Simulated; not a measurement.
Computed with DFT PBE, scalar-relativistic, plane waves, PAW. All cells share a 420 eV cutoff and Γ-centred k meshes spaced at most about 0.3 Å⁻¹ (about 0.25 or finer for metals, 2π included). No spin polarisation in the final relaxations.

Temperature and zero-point effects are left out. All come from trial cells, and lower structures may exist.

Problem. These unrelaxed guesses for HfSeS are each relaxed within their symmetry. Order them by the energy at which they end, lowest first.
A.

```
Hf Se S
1.0
     4.63507    0.00000    0.00000
    -2.31754    4.01409    0.00000
     0.00000    0.00000    7.94003
Hf Se S
2 2 2
Direct
  0.00000 0.00000 0.74367
  0.00000 0.00000 0.24367
  0.66667 0.33333 0.54125
  0.33333 0.66667 0.04125
  0.66667 0.33333 0.97405
  0.33333 0.66667 0.47405
```

B.

```
Hf Se S
1.0
     4.50061    0.00000    0.00000
     0.00000    4.50061    0.00000
     0.00000    0.00000    3.54993
Hf Se S
1 1 1
Direct
  0.00000 0.00000 0.05755
  0.00000 0.00000 0.54559
  0.50000 0.50000 0.76320
```

Solution. A (ends in P6_3mc, 0 meV/atom), B (ends in P4/mmm, 202 meV/atom).

No dispersion correction is applied, so the spacing and binding between layers, chains or molecules are poorly described (P6_3mc), and this can change margins and order among such cells. Spin–orbit coupling, which can matter for Hf, is left out. Cells relaxed within their symmetry can be saddle points. Some types were kept out of the candidates beforehand, so the set may lack a known form.

Of two of the runs behind this (PBE cell relaxation; inputs of 3 to 6 atoms), the shorter took 69 s of wall time and the longer 5.6 min, on one thread of Arm Neoverse V1. Launch command: `dft run input.yaml --threads 1 --pin off --max-ram 2560MiB --backend cpu --events-out ev --progress --plain --runs-dir out`. The hosts were shared with other jobs. The program was a development build.
